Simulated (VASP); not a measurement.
# Ag: single point with r2SCAN

Ag:

```
Ag
1.0
     0.00000    2.70706    2.70706
     2.70706    0.00000    2.70706
     2.70706    2.70706    0.00000
Ag
2
Direct
  0.50000 0.50000 0.50000
  0.75000 0.75000 0.75000
```

The cell was built by a generator and needn't be a form met in nature.

* Program: VASP 6.6.1
* Task: single point
* Functional: r2SCAN
* Potentials or basis: VASP PAW PBE potentials, release 64 (Ag)
* Cutoff: 520 eV
* k mesh: 6 × 6 × 6
* Occupations: gaussian, width 0.1 eV
* Spin: no spin polarisation

```yaml
Pressure: 37.5 GPa
Band_gap_on_the_k_mesh: none (metal or under the smearing width)
```

Levels at points of the mesh, in eV from the Fermi level:
| k point | band 7 | band 8 | band 9 | band 10 | band 11 | band 12 | band 13 | band 14 | band 15 | band 16 |
| --- | --- | --- | --- | --- | --- | --- | --- | --- | --- | --- |
| (0.00, 0.00, 0.00) | -4.26 | -4.26 | -4.26 | -2.99 | -2.99 | 11.95 | 11.95 | 11.95 | 12.24 | 12.24 |
| (0.50, 0.00, 0.00) | -3.96 | -3.96 | -3.14 | -3.14 | -1.84 | -0.64 | 8.32 | 8.32 | 10.32 | 12.57 |
| (0.50, 0.50, 0.00) | -4.69 | -4.69 | -2.93 | -2.93 | 0.29 | 0.29 | 3.90 | 3.90 | 9.17 | 9.17 |

Wall time 25 s on 1 thread of Intel(R) Xeon(R) Platinum 8488C (Sapphire Rapids), on a shared host, peak memory 0.16 GiB.

Caveat: the pressure on the cell as given is tens of GPa; the PAW data sets were made with another functional, which shifts forces and pressure a little.
